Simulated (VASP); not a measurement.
Write the native input for VASP 6.6.1 that does the following.

| Quantity | Value |
| --- | --- |
| Task | work function |
| Functional | PBEsol |
| Potentials or basis | VASP PAW PBE potentials, release 64 (Sr_sv, O, Ti_sv) |
| Cutoff | 520 eV |
| k mesh | 9 × 9 × 1 |
| Occupations | gaussian, width 0.05 eV |
| Spin | no spin polarisation |
| Dipole correction | yes |
| Further INCAR settings | ALGO = Normal; EDIFF = 1e-06 |

The structure of Sr3Ti2O7 lies in POSCAR:

```
Sr3Ti2O7                                
1.0
    3.8947800000      0.0000000000      0.0000000000
    0.0000000000      3.8947800000      0.0000000000
    0.0000000000      0.0000000000     28.5492707300
  Sr              O               Ti            
     3     7     2
Direct
     0.0000000000000000    0.0000000000000000    0.3703035863984899
     0.0000000000000000    1.0000000000000000    0.5000000000000000
     1.0000000000000000    1.0000000000000000    0.6296964136015103
     0.5000000000000000    0.5000000000000000    0.3628878655143288
     1.0000000000000000    0.5000000000000000    0.4312822799901758
     0.5000000000000000    0.0000000000000000    0.4312822799901758
     0.5000000000000000    0.5000000000000000    0.5000000000000000
     0.0000000000000000    0.5000000000000000    0.5687177200098242
     0.5000000000000000    1.0000000000000000    0.5687177200098242
     0.5000000000000000    0.5000000000000000    0.6371121344856713
     0.5000000000000000    0.5000000000000000    0.4299560581911222
     0.5000000000000000    0.5000000000000000    0.5700439418088777
```

The cell was built by a generator and needn't be a form met in nature.

These files were run (other wordings do the same):

INCAR

```
SYSTEM = Sr3Ti2O7
  PREC = Accurate
  ENCUT = 520
  EDIFF = 1E-6
  ISMEAR = 0
  SIGMA = 0.05
  LREAL = .FALSE.
  LASPH = .TRUE.
  NELM = 100
  ALGO = Normal
  ISIF = 2
  LWAVE = .FALSE.
  LCHARG = .TRUE.
  LDIPOL = .TRUE.
  IDIPOL = 3
  DIPOL = 0.5 0.5 0.500
  GGA = PS
  LVHAR = .TRUE.
  LVACPOTAV = .TRUE.
  KPAR = 4
```

KPOINTS

```
Automatic mesh
0
G
  9 9 1
  0 0 0
```

Potentials or basis: VASP PAW PBE potentials, release 64 (Sr_sv, O, Ti_sv).

Launch:

```console
$ cat potpaw_PBE.64/Sr_sv/POTCAR potpaw_PBE.64/O/POTCAR potpaw_PBE.64/Ti_sv/POTCAR > POTCAR
$ mpirun -np 4 vasp_std > vasp.out
```

It gave:

```json
{"Largest force": "0.009 eV/Å", "Band gap on the k mesh": "1.93 eV, indirect (least direct gap 2.13 eV)", "Ionisation potential of the upper face": "4.04 eV"}
```

Caveat: the PAW data sets were made with another functional, which shifts forces and pressure a little.

Run time: 2.7 min on 4 MPI ranks on AMD EPYC 9R45 96-Core Processor (Zen 5) (shared host), peak memory 0.65 GiB a rank.
